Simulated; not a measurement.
All numbers below come from DFT PBE, scalar-relativistic, plane waves, PAW. Settings: cutoff 420 eV, Γ-centred meshes spaced at most about 0.3 Å⁻¹, and about 0.25 Å⁻¹ or finer for metals (2π included), Gaussian smearing. No spin polarisation.

Each guess is relaxed in cell and atoms at zero pressure, on a coarse mesh first where it starts far from rest and then on a converged one. The steps can't lower the symmetry of the start, but it can rise. Energies are static (0 K, no zero-point motion).

Two unrelaxed guesses for Sn2Te3O:

A.

```xyz
6
Lattice="3.0676 1.7711 5.2029 -3.0676 1.7711 5.2029 0.0000 -3.5421 5.2029" Properties=species:S:1:pos:R:3 pbc="T T T"
Sn    0.0000    0.0000    1.9452
Sn    0.0000    0.0000   13.6635
Te   -1.5338   -0.8855    5.2029
Te    1.5338   -0.8855    5.2029
Te    0.0000    1.7711    5.2029
O     0.0000    0.0000    7.8043
```

B.

```xyz
6
Lattice="3.0172 1.7420 5.7061 -3.0172 1.7420 5.7061 0.0000 -3.4840 5.7061" Properties=species:S:1:pos:R:3 pbc="T T T"
Sn    0.0000    0.0000    1.7589
Sn    0.0000    0.0000   15.3595
Te    0.0000    1.7420    5.7061
Te   -1.5086   -0.8710    5.7061
Te    1.5086   -0.8710    5.7061
O     0.0000    0.0000    0.0000
```

Question: Where do they end, and which end is lower?

Answer: B ends lower, by 230 meV/atom. A: R-3m at 28.3 Å³/atom → R-3m at 26.3 Å³/atom; B: R-3m at 30.0 Å³/atom → R-3m at 29.8 Å³/atom. Counting O or Te atoms around Sn (for each partner element, those within 1.25 times its shortest distance or 1.15 times the sum of covalent radii, where it is the nearest in units of that sum or under 1.3; a plus sign parts groups by distance over the sum of covalent radii), the end of A has Sn 3 and the end of B has Sn 1+9. End of A. Conventional cell: a = 7.023 Å, c = 11.066 Å. Sn is surrounded by 1 Sn at 2.96 Å and 3 Te at 3.00 Å; Te has 2 O at 2.74 Å and 2 Sn at 3.00 Å; O has 6 Te at 2.74 Å. End of B. Conventional cell: a = 6.418 Å, c = 15.039 Å. Sn has 1 O at 2.02 Å, 3 Te at 3.52 Å and 6 Te at 3.79 Å; around Te lie 4 Te at 3.21 Å, 2 O at 3.21 Å, 2 Sn at 3.52 Å and 4 Sn at 3.79 Å; O has 2 Sn at 2.02 Å and 6 Te at 3.21 Å.

Ends held by symmetry can be saddle points. Neither end is the lowest form computed: that has space group P4mm (No. 99) and lies 187 meV/atom below the better end. No dispersion correction is applied, so the spacing and binding between layers, chains or molecules are poorly described (R-3m at 29.8 Å³/atom), and this can change margins and order among such cells. These runs have no spin–orbit coupling, which can matter for Te. Some types were kept out of the candidates beforehand, so the set may lack a known form.
